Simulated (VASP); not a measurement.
Input of a VASP 6.6.1 run:

File INCAR:

```
SYSTEM = In3Pd5
PREC = Accurate
ENCUT = 520
EDIFF = 1E-7
ISMEAR = -1
SIGMA = 0.05
LREAL = Auto
LASPH = .TRUE.
NELM = 60
ALGO = Fast
ISIF = 2
LWAVE = .FALSE.
LCHARG = .FALSE.
GGA = PE
NBANDS = 103
```

KPOINTS

```
Automatic mesh
0
G
  2 3 2
  0 0 0
```

File POSCAR:

```
In3Pd5
1.0
    6.6582020000      0.0480780000     -0.3021270000
    1.1876820000      6.2221890000      0.1398230000
   -0.5480700000     -0.8885560000      6.6897370000
Pd In
10 6
Direct
    0.5448994111      0.2699607906      0.4204279027
    0.8490168596      0.7362463502      0.9570516365
    0.5411243022      0.0220575775      0.0828676980
    0.7702418448      0.3322215162      0.1573910378
    0.1669996975      0.2372649390      0.7597971373
    0.2157475591      0.8046036691      0.8807636330
    0.2542814054      0.5282365838      0.5826117909
    0.5379213950      0.8281292760      0.6896245783
    0.5341553232      0.5187443583      0.8884364741
    0.8309589200      0.4396867097      0.6055236268
    0.9199651551      0.7966069094      0.6028509558
    0.0622574195      0.5496276672      0.2339452295
    0.2981009723      0.0069480123      0.4376257035
    0.9180747188      0.9669294874      0.2859957243
    0.1521946951      0.1542010978      0.1041708017
    0.7328848386      0.1504014783      0.7988129745
```

Potentials or basis: VASP PAW PBE potentials, release 64 (Pd, In_d).

The run is started by

```bash
$ cat potpaw_PBE.64/Pd/POTCAR potpaw_PBE.64/In_d/POTCAR > POTCAR
$ mpirun -np 1 vasp_std > vasp.out
```

(1) Estimate the pressure.

(2) What does it give for the band gap on the k mesh?

(3) Estimate the largest force.

Answers

(1) 29.6 GPa.

(2) none (metal or under the smearing width).

(3) 3.014 eV/Å.

Caveat: the k mesh is coarse (spacing up to 0.48 Å⁻¹), so the values aren't converged; the pressure on the cell as given is tens of GPa.

Timing: the PBE single point behind this (16 atoms in its input) took 7.7 min (wall time) on one MPI rank of Intel Xeon Platinum 8488C (Sapphire Rapids). The host was shared with other jobs.
